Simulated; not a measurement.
The calculation used DFT PBE, scalar-relativistic, plane waves, PAW. Settings: cutoff 420 eV, Γ-centred meshes spaced at most about 0.3 Å⁻¹, and about 0.25 Å⁻¹ or finer for metals (2π included), Gaussian smearing. Collinear spin in cells that started with moments and kept them past the coarse steps, no spin elsewhere.

All energies are static (0 K, no zero-point motion).

Two relaxed structures of VSbS:

A. (site moments V 2.1 μB) Space group P4/mmm (No. 123), tetragonal, a = 3.353 Å, c = 5.970 Å. Around V lie 4 S at 2.37 Å, 4 V at 3.35 Å and 8 Sb at 3.81 Å; Sb has 2 S at 2.98 Å, 4 Sb at 3.35 Å and 8 V at 3.81 Å; S is surrounded by 4 V at 2.37 Å and 2 Sb at 2.98 Å.

B. (site moments V 0.4 μB) Space group P-6m2 (No. 187), hexagonal, a = 4.188 Å, c = 3.532 Å. V is surrounded by 3 S at 2.42 Å and 6 Sb at 2.99 Å; Sb is surrounded by 6 S at 2.99 Å, 6 V at 2.99 Å and 2 Sb at 3.53 Å; S has 3 V at 2.42 Å and 6 Sb at 2.99 Å.

Problem. Which form is favoured at zero pressure, and by what margin per atom?

Solution. B is lower, by 126 meV/atom. A has space group P4/mmm (No. 123), 22.4 Å³/atom and no gap on its mesh; B has space group P-6m2 (No. 187), 17.9 Å³/atom and no gap. Counting S or Sb atoms around V (for each partner element, those within 1.25 times its shortest distance or 1.15 times the sum of covalent radii, where it is the nearest in units of that sum or under 1.3), A has V 4 and B has V 9. The denser one is the lower, and pressure would at first widen the difference. Both come from invented guesses. A third cell relaxed alike, in P4/mmm, lies 214 meV/atom below the lower of the two.

These runs have no spin–orbit coupling, which can matter for Sb. No Hubbard U is applied to the 3d shell of V. The magnetic state reached may not be the lowest. Cells relaxed within their symmetry can be saddle points. Some structure types and database cells were kept out of the candidates from the start, so a known form may be missing.

Timing: 3 of the runs behind this (PBE cell relaxation; inputs of 3 atoms) needed 4.4 to 7.4 min of wall time each, on one thread of Arm Neoverse N1. Launch command: `dft run input.yaml --threads 1 --pin off --max-ram 2560MiB --backend cpu --events-out ev --progress --plain --runs-dir out`. The hosts were shared, and the program was a development build.
